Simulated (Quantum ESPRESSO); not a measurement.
# CuO (P6_3mc) in Quantum ESPRESSO: settings compared

One crystal, CuO, is run at these levels: LDA, r2SCAN; tasks: single point, equation of state, band structure.

Program: Quantum ESPRESSO 7.5. These are calculated values, not measurements. Logs are shortened: lines on timing, memory, paths and dates and some standing lists are left out, and cuts for length are marked.

## 1. Starting point

Symmetry: P6_3mc, No. 186, hexagonal system. The conventional cell has a = 3.288 Å, b = 3.288 Å, c = 5.385 Å, α = 90.00°, β = 90.00°, γ = 120.00°. Cu (site symmetry 3m) has 4 O at 2.01 to 2.02 Å as nearest neighbours. O (site symmetry 3m) has 4 Cu at 2.01 to 2.02 Å as nearest neighbours.

Measurements of this composition are mostly on another form, of space group No. 15.

## 2. Single point, LDA, 11.85 Å³/atom

Contents of pw.in:

```
&CONTROL
  calculation = 'scf'
  prefix = 'pwscf'
  outdir = './tmp'
  pseudo_dir = './pseudo'
  tprnfor = .true.
  tstress = .true.
  disk_io = 'nowf'
/
&SYSTEM
  ibrav = 0
  nat = 4
  ntyp = 2
  ecutwfc = 56
  ecutrho = 448
  nbnd = 34
  occupations = 'smearing'
  smearing = 'fd'
  degauss = 0.00367493
/
&ELECTRONS
  conv_thr = 8d-10
  electron_maxstep = 120
  mixing_beta = 0.5
/
ATOMIC_SPECIES
Cu    63.5460 cu_lda_v1.2.uspp.F.UPF
O     15.9990 o_lda_v1.2.uspp.F.UPF
CELL_PARAMETERS angstrom
   3.2209030567    0.0000000000    0.0000000000
  -1.6104515235    2.7893838657    0.0000000000
   0.0000000000    0.0000000000    5.2750955479
ATOMIC_POSITIONS crystal
Cu     0.6666666667    0.3333333333    0.0000000000
Cu     0.3333333333    0.6666666667    0.5000000000
O      0.6666666667    0.3333333333    0.6252000000
O      0.3333333333    0.6666666667    0.1252000000
K_POINTS automatic
9 9 5 0 0 0
```

Potentials or basis: GBRV 1.5 LDA.

Run with:

```sh
$ OMP_NUM_THREADS=1 pw.x -in pw.in > pw.out
```

pw.out:

```text
This program is part of the open-source Quantum ESPRESSO suite
     for quantum simulation of materials; please cite
[... 9 lines left out ...]
     --------------------
     sticks:   dense  smooth     PW     G-vecs:    dense   smooth      PW
     Sum        1147     583    163                51253    18161    2997

     Using Slab Decomposition

     bravais-lattice index     =            0
     lattice parameter (alat)  =       6.0866  a.u.
     unit-cell volume          =     319.8253 (a.u.)^3
     number of atoms/cell      =            4
     number of atomic types    =            2
     number of electrons       =        50.00
     number of Kohn-Sham states=           34
     kinetic-energy cutoff     =      56.0000  Ry
     charge density cutoff     =     448.0000  Ry
     scf convergence threshold =      8.0E-10
     mixing beta               =       0.5000
     number of iterations used =            8  plain     mixing
     Exchange-correlation= SLA  PZ   NOGX NOGC
                           (   1   1   0   0   0   0   0)

     celldm(1)=   6.086625  celldm(2)=   0.000000  celldm(3)=   0.000000
     celldm(4)=   0.000000  celldm(5)=   0.000000  celldm(6)=   0.000000

     crystal axes: (cart. coord. in units of alat)
               a(1) = (   1.000000   0.000000   0.000000 )
               a(2) = (  -0.500000   0.866025   0.000000 )
               a(3) = (   0.000000   0.000000   1.637769 )

     reciprocal axes: (cart. coord. in units 2 pi/alat)
               b(1) = (  1.000000  0.577350 -0.000000 )
               b(2) = (  0.000000  1.154701  0.000000 )
               b(3) = (  0.000000 -0.000000  0.610587 )

     PseudoPot. # 1 for Cu read from file:
     cu_lda_v1.2.uspp.F.UPF
     Pseudo is Ultrasoft + core correction, Zval = 19.0
     Generated by new atomic code, or converted to UPF format
     Using radial grid of  867 points,  6 beta functions with:
                l(1) =   0
                l(2) =   0
                l(3) =   1
                l(4) =   1
                l(5) =   2
                l(6) =   2
     Q(r) pseudized with  8 coefficients,  rinner =    1.150   1.150   1.150
                                                       1.150   1.150

     PseudoPot. # 2 for O  read from file:
     o_lda_v1.2.uspp.F.UPF
     Pseudo is Ultrasoft + core correction, Zval =  6.0
     Generated by new atomic code, or converted to UPF format
     Using radial grid of  737 points,  5 beta functions with:
                l(1) =   0
                l(2) =   0
                l(3) =   1
                l(4) =   1
                l(5) =   2
     Q(r) pseudized with  8 coefficients,  rinner =    0.900   0.900   0.900
                                                       0.900   0.900

     atomic species   valence    mass     pseudopotential
     Cu               19.00    63.54600     Cu( 1.00)
     O                 6.00    15.99900     O ( 1.00)

     12 Sym. Ops. (no inversion) found ( 6 have fractional translation)

   Cartesian axes

     site n.     atom                  positions (alat units)
         1        Cu     tau(   1) = (   0.5000000   0.2886751   0.0000000  )
         2        Cu     tau(   2) = (   0.0000000   0.5773503   0.8188846  )
         3        O      tau(   3) = (   0.5000000   0.2886751   1.0239333  )
         4        O      tau(   4) = (   0.0000000   0.5773503   0.2050487  )

     number of k points=    36  Fermi-Dirac smearing, width (Ry)=  0.0037
                       cart. coord. in units 2pi/alat
        k(    1) = (   0.0000000   0.0000000   0.0000000), wk =   0.0049383
        k(    2) = (   0.0000000   0.0000000   0.1221173), wk =   0.0098765
        k(    3) = (   0.0000000   0.0000000   0.2442347), wk =   0.0098765
        k(    4) = (   0.0000000   0.1283001   0.0000000), wk =   0.0296296
        k(    5) = (   0.0000000   0.1283001   0.1221173), wk =   0.0592593
        k(    6) = (   0.0000000   0.1283001   0.2442347), wk =   0.0592593
[... 28 lines left out ...]
        k(   35) = (   0.3333333   0.5773503   0.1221173), wk =   0.0197531
        k(   36) = (   0.3333333   0.5773503   0.2442347), wk =   0.0197531

     Dense  grid:    51253 G-vectors     FFT dimensions: (  45,  45,  72)

     Smooth grid:    18161 G-vectors     FFT dimensions: (  30,  30,  48)

     Check: negative core charge=   -0.000002

     Initial potential from superposition of free atoms

     starting charge      48.0000, renormalised to      50.0000
     Starting wfcs are   34 randomized atomic wfcs

     Self-consistent Calculation

     iteration #  1     ecut=    56.00 Ry     beta= 0.50
     Davidson diagonalization with overlap
     ethr =  1.00E-02,  avg # of iterations =  4.4

     total energy              =    -868.66810998 Ry
     estimated scf accuracy    <       5.15481877 Ry

     iteration #  2     ecut=    56.00 Ry     beta= 0.50
     Davidson diagonalization with overlap
     ethr =  1.00E-02,  avg # of iterations =  3.0

     total energy              =    -870.52435628 Ry
     estimated scf accuracy    <       9.84565436 Ry

     iteration #  3     ecut=    56.00 Ry     beta= 0.50
     Davidson diagonalization with overlap
     ethr =  1.00E-02,  avg # of iterations =  2.0

     total energy              =    -871.45010206 Ry
     estimated scf accuracy    <       0.41764563 Ry

     iteration #  4     ecut=    56.00 Ry     beta= 0.50
     Davidson diagonalization with overlap
     ethr =  8.35E-04,  avg # of iterations =  2.1

     total energy              =    -871.49294426 Ry
     estimated scf accuracy    <       0.04619126 Ry

     iteration #  5     ecut=    56.00 Ry     beta= 0.50
     Davidson diagonalization with overlap
     ethr =  9.24E-05,  avg # of iterations =  2.1

     total energy              =    -871.49491523 Ry
     estimated scf accuracy    <       0.01411344 Ry

     iteration #  6     ecut=    56.00 Ry     beta= 0.50
     Davidson diagonalization with overlap
     ethr =  2.82E-05,  avg # of iterations =  2.3

     total energy              =    -871.48971317 Ry
     estimated scf accuracy    <       0.02150910 Ry

     iteration #  7     ecut=    56.00 Ry     beta= 0.50
     Davidson diagonalization with overlap
     ethr =  2.82E-05,  avg # of iterations =  2.0
[... 46 lines left out ...]
     iteration # 14     ecut=    56.00 Ry     beta= 0.50
     Davidson diagonalization with overlap
     ethr =  1.27E-09,  avg # of iterations =  2.0

     total energy              =    -871.49263698 Ry
     estimated scf accuracy    <          1.4E-09 Ry

     iteration # 15     ecut=    56.00 Ry     beta= 0.50
     Davidson diagonalization with overlap
     ethr =  2.86E-12,  avg # of iterations =  4.1

     total energy              =    -871.49263698 Ry
     estimated scf accuracy    <          2.0E-09 Ry

     iteration # 16     ecut=    56.00 Ry     beta= 0.50
     Davidson diagonalization with overlap
     ethr =  2.86E-12,  avg # of iterations =  3.0

     total energy              =    -871.49263699 Ry
     estimated scf accuracy    <          2.8E-09 Ry

     iteration # 17     ecut=    56.00 Ry     beta= 0.50
     Davidson diagonalization with overlap
     ethr =  2.86E-12,  avg # of iterations =  1.0

     total energy              =    -871.49263698 Ry
     estimated scf accuracy    <          9.0E-10 Ry

     iteration # 18     ecut=    56.00 Ry     beta= 0.50
     Davidson diagonalization with overlap
     ethr =  1.81E-12,  avg # of iterations =  2.0

     End of self-consistent calculation

          k = 0.0000 0.0000 0.0000 (  2273 PWs)   bands (ev):

  -102.6424-102.6420 -60.4918 -60.4918 -60.4908 -60.4908 -60.4676 -60.4612
    -9.8989  -9.2232   2.5986   3.7848   3.7848   3.7992   3.9933   3.9933
     6.3952   6.3952   6.7002   6.7002   6.8169   8.5522   8.5522   9.2187
     9.3476   9.3476   9.4675  14.2605  16.3129  22.1376  22.1376  22.6824
    23.2999  23.2999

          k = 0.0000 0.0000 0.1221 (  2268 PWs)   bands (ev):

  -102.6423-102.6420 -60.4917 -60.4917 -60.4909 -60.4909 -60.4670 -60.4618
    -9.8374  -9.2909   2.6573   3.6167   3.7976   3.7976   3.9653   3.9653
     6.4331   6.4331   6.6829   6.6829   7.0367   8.6245   8.6245   8.7271
     9.2703   9.2703  10.2063  13.6775  16.8773  21.5017  22.1393  22.1393
    23.0384  23.0384

          k = 0.0000 0.0000 0.2442 (  2274 PWs)   bands (ev):

  -102.6422-102.6421 -60.4914 -60.4914 -60.4911 -60.4911 -60.4654 -60.4634
    -9.6736  -9.4649   2.8629   3.2227   3.8376   3.8376   3.9011   3.9011
     6.5253   6.5253   6.6225   6.6225   7.5698   8.1753   8.8199   8.8199
     9.0679   9.0679  11.3239  12.5527  18.0514  19.6317  22.2424  22.2424
    22.5659  22.5659

          k = 0.0000 0.1283 0.0000 (  2265 PWs)   bands (ev):

  -102.6423-102.6420 -60.4924 -60.4920 -60.4914 -60.4909 -60.4673 -60.4613
    -9.8325  -9.1924   2.7177   3.6063   3.8178   3.8329   3.9098   4.0352
     6.3412   6.3888   6.6593   6.7096   6.8436   8.2656   8.4295   8.8647
     9.1574   9.2721  10.2186  14.7240  16.3548  20.7951  22.1520  22.3861
    23.0372  23.4805

          k = 0.0000 0.1283 0.1221 (  2268 PWs)   bands (ev):

  -102.6423-102.6420 -60.4923 -60.4919 -60.4915 -60.4910 -60.4667 -60.4619
    -9.7738  -9.2560   2.7415   3.4720   3.8199   3.8315   3.9005   4.0064
     6.3886   6.4266   6.6782   6.6884   7.0333   8.3342   8.5085   8.6519
     9.0697   9.1919  10.6625  14.0629  16.9734  20.8731  21.6065  22.1637
    22.2074  23.1501

          k = 0.0000 0.1283 0.2442 (  2274 PWs)   bands (ev):

  -102.6422-102.6421 -60.4920 -60.4917 -60.4916 -60.4913 -60.4652 -60.4634
    -9.6178  -9.4201   2.8720   3.1523   3.8340   3.8704   3.8738   3.9400
     6.5003   6.5195   6.6160   6.6208   7.5813   8.1828   8.5471   8.7187
     8.8163   8.9806  11.6760  12.8926  18.1413  19.6736  21.2458  21.7058
    22.2826  22.6240
[... 211 lines left out ...]
  -102.6419-102.6419 -60.4957 -60.4956 -60.4939 -60.4935 -60.4640 -60.4635
    -9.1152  -9.0695   2.8621   2.8966   3.6742   3.6970   4.3559   4.3754
     6.3771   6.4618   6.7494   6.8273   6.8961   7.0130   7.3893   7.6281
     8.0129   8.2047  15.3084  15.7088  17.0558  17.5052  18.2575  18.8120
    22.6728  23.9495

          k = 0.3333 0.5774 0.0000 (  2277 PWs)   bands (ev):

  -102.6419-102.6419 -60.4953 -60.4952 -60.4952 -60.4937 -60.4638 -60.4638
    -9.0738  -9.0738   3.4665   3.4694   3.6423   3.6423   4.0844   4.0844
     6.1786   6.3287   6.3287   6.4283   6.9071   7.2167   7.2167   7.8391
     7.8845   7.8845  16.4006  16.5122  16.5122  16.5665  19.5005  19.5005
    21.4148  22.8603

          k = 0.3333 0.5774 0.1221 (  2277 PWs)   bands (ev):

  -102.6419-102.6419 -60.4952 -60.4952 -60.4952 -60.4938 -60.4638 -60.4638
    -9.0708  -9.0708   3.3621   3.3621   3.4658   3.4681   4.2761   4.2761
     6.2052   6.4067   6.4821   6.4821   6.9825   7.1791   7.1791   7.7344
     7.9486   7.9486  16.4222  16.5549  16.5903  16.5903  18.8007  18.8007
    21.8619  23.6654

          k = 0.3333 0.5774 0.2442 (  2265 PWs)   bands (ev):

  -102.6419-102.6419 -60.4952 -60.4952 -60.4948 -60.4942 -60.4637 -60.4637
    -9.0659  -9.0659   3.0850   3.0850   3.4649   3.4658   4.4139   4.4139
     6.2716   6.3482   6.7645   6.7645   7.0745   7.0745   7.1923   7.4783
     8.0650   8.0650  16.4713  16.5211  16.8592  16.8592  17.7824  17.7824
    23.1475  24.8870

     the Fermi energy is     8.5270 ev

!    total energy              =    -871.49263698 Ry
     estimated scf accuracy    <          5.9E-11 Ry
     smearing contrib. (-TS)   =      -0.00344645 Ry
     internal energy E=F+TS    =    -871.48919053 Ry

     The total energy is F=E-TS. E is the sum of the following terms:
     one-electron contribution =    -677.12163039 Ry
     hartree contribution      =     360.63488921 Ry
     xc contribution           =     -90.47154710 Ry
     ewald contribution        =    -464.53090225 Ry

     convergence has been achieved in  18 iterations

     Forces acting on atoms (cartesian axes, Ry/au):

     atom    1 type  1   force =     0.00000000    0.00000000   -0.00363203
     atom    2 type  1   force =     0.00000000    0.00000000   -0.00363203
     atom    3 type  2   force =     0.00000000    0.00000000    0.00363203
     atom    4 type  2   force =     0.00000000    0.00000000    0.00363203

     Total force =     0.007264     Total SCF correction =     0.000001

     Computing stress (Cartesian axis) and pressure

          total   stress  (Ry/bohr**3)                   (kbar)     P=     -143.29
  -0.00101855   0.00000000   0.00000000         -149.83        0.00        0.00
   0.00000000  -0.00101855   0.00000000            0.00     -149.83        0.00
   0.00000000   0.00000000  -0.00088514            0.00        0.00     -130.21

=------------------------------------------------------------------------------=
   JOB DONE.
=------------------------------------------------------------------------------=
```

It took 79 s on 1 thread of Intel Xeon at 2.70GHz, shared host; peak memory 0.26 GiB.

What came out:

```
Free energy            : -11857.2614 eV
Pressure               : -14.3 GPa
Largest force          : 0.093 eV/Å
Band gap on the k mesh : none (metal or under the smearing width)
```

Caveat: the run has no spin polarisation; semilocal functionals often make such compounds metallic where correlation or magnetic order opens a gap, which also shifts bond lengths.

## 3. Single point, LDA, 12.10 Å³/atom

Edit pw.in of step 2 so:

```diff
@@ -29,5 +29,5 @@
 CELL_PARAMETERS angstrom
-   3.2209030567    0.0000000000    0.0000000000
-  -1.6104515235    2.7893838657    0.0000000000
-   0.0000000000    0.0000000000    5.2750955479
+   3.2435862200    0.0000000000    0.0000000000
+  -1.6217931051    2.8090280613    0.0000000000
+   0.0000000000    0.0000000000    5.3122453321
 ATOMIC_POSITIONS crystal
```

Potentials or basis: GBRV 1.5 LDA.

Run with:

```sh
$ OMP_NUM_THREADS=1 pw.x -in pw.in > pw.out
```

It took 69 s on 1 thread of Intel Xeon at 2.70GHz, shared host; peak memory 0.26 GiB.

It converged, with:

```
Free energy            : -11857.1669 eV
Pressure               : -16.5 GPa
Largest force          : 0.084 eV/Å
Band gap on the k mesh : none (metal or under the smearing width)
```

Caveat: the run has no spin polarisation; semilocal functionals often make such compounds metallic where correlation or magnetic order opens a gap, which also shifts bond lengths.

[end of part 1 of 2]
